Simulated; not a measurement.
CdTe built on the wurtzite prototype: a field-response calculation (clamped ions) in a plane-wave code (r2SCAN). The cell was relaxed with r2SCAN and then strained (epitaxial +1.0 % in the xy plane, free normal strain -0.81 %), with the atoms relaxed again with r2SCAN; k points keep the names of the unstrained zone.

Input (YAML):
```yaml
crystal:
  lattice:
    - [4.6804494724, 0.0, 0.0]
    - [-2.3402247362, 4.0533881443, 0.0]
    - [0.0, 0.0, 7.5344183498]
  atoms:
    - { symbol: Cd, position: [0.3333333333, 0.6666666667, -0.0015373488] }
    - { symbol: Cd, position: [0.6666666667, 0.3333333333, 0.4984626512] }
    - { symbol: Te, position: [0.3333333333, 0.6666666667, 0.3765373488] }
    - { symbol: Te, position: [0.6666666667, 0.3333333333, 0.8765373488] }
kpoints:
  mp_grid: { grid: [6, 6, 4] }
hamiltonian:
  xc: r2scan
scf:
  occupations: { method: fixed }
dielectric: {}
```

Run as `dft run input.yaml --threads 2 --pin off --max-ram 29491MiB --backend cpu --events-out ev --progress --plain --runs-dir out`. It took 5 min on 2 threads of AMD EPYC 7R13 Processor (Zen 3), on a shared host, load about 0.7 per core; peak host memory 2.5 GiB.

The log, with set-up remarks and timings taken out:
```
Pseudopotential: Cd, paw, valence charge 20, recommended cutoff 500 eV (meta_gga)
Pseudopotential: Te, paw, valence charge 16, recommended cutoff 500 eV (meta_gga)
Functional definition: r2SCAN
Crystal: 4 atoms, lattice volume = 142.941 Å³
Basis set: ecut = 500 eV, 3669 PW (Γ)
Bands: 44, of which v1, the nominal top of the filled ones, is band 36 counted from 1 (35 counted from 0)
Symmetry: 12 space group operations
k-points: 47 of 144 (irreducible under 2 space group operations, time reversal used)
Free energy (F): -30528.259752 eV
Fermi energy:    6.542270 eV
--- Dielectric response (ions clamped): 3 representative field directions + reference, inside a basis on a mesh of 600 k-points ---
  ε∞ (high-frequency dielectric tensor):
        7.329516     0.000000     0.000000
        0.000000     7.329516     0.000000
        0.000000     0.000000     7.356745
  Born effective charges Z* (e; rows j = field, columns β = displacement):
    site 0:
         2.21340    0.00000    0.00000
         0.00000    2.21340    0.00000
         0.00000    0.00000    2.27726
    site 1:
         2.21340    0.00000    0.00000
         0.00000    2.21340    0.00000
         0.00000    0.00000    2.27726
    site 2:
        -2.21340    0.00000    0.00000
         0.00000   -2.21340    0.00000
         0.00000    0.00000   -2.27726
    site 3:
        -2.21340    0.00000    0.00000
         0.00000   -2.21340    0.00000
         0.00000    0.00000   -2.27726
  ε∞ is read to err by 4.0e-2, Z* by 2.7e-2 e
```

The electronic dielectric tensor ε∞ is 7.33 along x and y, 7.36 along z. Born charges, averaged over directions: Cd +2.23, Te -2.23 e.

Values at 0 K without nuclear motion; spin polarisation is off, and the phase may be a hypothetical one.
